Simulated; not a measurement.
Level of theory: DFT PBE, scalar-relativistic, plane waves, PAW, and for the lanthanide a 4f-in-core norm-conserving potential. Settings: cutoff 690 eV, Γ-centred meshes spaced at most about 0.3 Å⁻¹, and about 0.25 Å⁻¹ or finer for metals (2π included), Gaussian smearing. No spin polarisation.

Each guess is relaxed in cell and atoms at zero pressure, on a coarse mesh first where it starts far from rest and then on a converged one. The steps can't lower the symmetry of the start, but it can rise. Energies are static (0 K, no zero-point motion).

Two unrelaxed guesses for SmO5:

A.

Space group P4/mmm (No. 123). a = 4.199 Å, b = 4.199 Å, c = 4.690 Å, α = 90.00°, β = 90.00°, γ = 90.00°
```json
{"atom": "Sm", "site": "1d", "symmetry": "4/mmm", "x": "0.5000", "y": "0.5000", "z": "0.5000"}
{"atom": "O", "site": "4o", "symmetry": "m2m.", "x": "0.8752", "y": "0.5000", "z": "0.5000"}
{"atom": "O", "site": "1a", "symmetry": "4/mmm", "x": "0.0000", "y": "0.0000", "z": "0.0000"}
```

B.

Space group P6mm (No. 183). a = 4.231 Å, b = 4.231 Å, c = 5.260 Å, α = 90.00°, β = 90.00°, γ = 120.00°
| atom | site | symmetry | x | y | z |
| --- | --- | --- | --- | --- | --- |
| Sm | 1a | 6mm | 0.0000 | 0.0000 | 0.8250 |
| O | 1a | 6mm | 0.0000 | 0.0000 | 0.3162 |
| O | 2b | 3m. | 0.3333 | 0.6667 | 0.4527 |
| O | 2b | 3m. | 0.3333 | 0.6667 | 0.0354 |

Problem. Do they relax into the same structure? If not, which is lower?

Solution. No. B ends lower, by 0.86 eV/atom. A: P4/mmm at 13.8 Å³/atom → P4/mmm at 32.7 Å³/atom; B: P6mm at 13.6 Å³/atom → P6/mmm at 12.8 Å³/atom. Counting O atoms around Sm (those within 1.25 times the shortest such distance or 1.15 times the sum of covalent radii, 1.27 where that leaves under three; a plus sign parts nearer from farther groups), the end of A has Sm 4 and the end of B has Sm 2+12. The end of A and the end of B both hold O–O pairs. End of A. Conventional cell: a = 5.633 Å, c = 6.188 Å. Sm has 4 O at 2.17 Å; around O on a site of symmetry m2m lie 1 O at 1.30 Å, 1 Sm at 2.17 Å, 2 O at 3.07 Å, 1 Sm at 3.47 Å, 4 O at 4.09 Å, 4 O at 4.23 Å and 1 O at 4.33 Å; around O on a site of symmetry 4/mmm lie 16 O at 4.23 Å (long against the sum of covalent radii). End of B. Conventional cell: a = 4.478 Å, c = 4.423 Å. Sm has 2 O at 2.21 Å and 12 O at 2.67 Å; around O on a site of symmetry 6/mmm lie 2 Sm at 2.21 Å; around O on a site of symmetry 3m lie 1 O at 1.34 Å, 3 O at 2.59 Å and 3 Sm at 2.67 Å.

Ends held by symmetry can be saddle points. No dispersion correction is applied, so the spacing and binding between layers, chains or molecules are poorly described (P4/mmm), and this can change margins and order among such cells. In P6/mmm, P4/mmm an odd number of valence electrons (the lanthanide is held trivalent, its 4f shell in the core) allows no gap without spin; another valence of the lanthanide, a larger cell or a magnetic state could open one. O stands nearly free of neighbours here, and without spin polarisation the energy of such atoms comes out too high.

The lanthanide is trivalent by construction, without f bands, f moments or other valences.
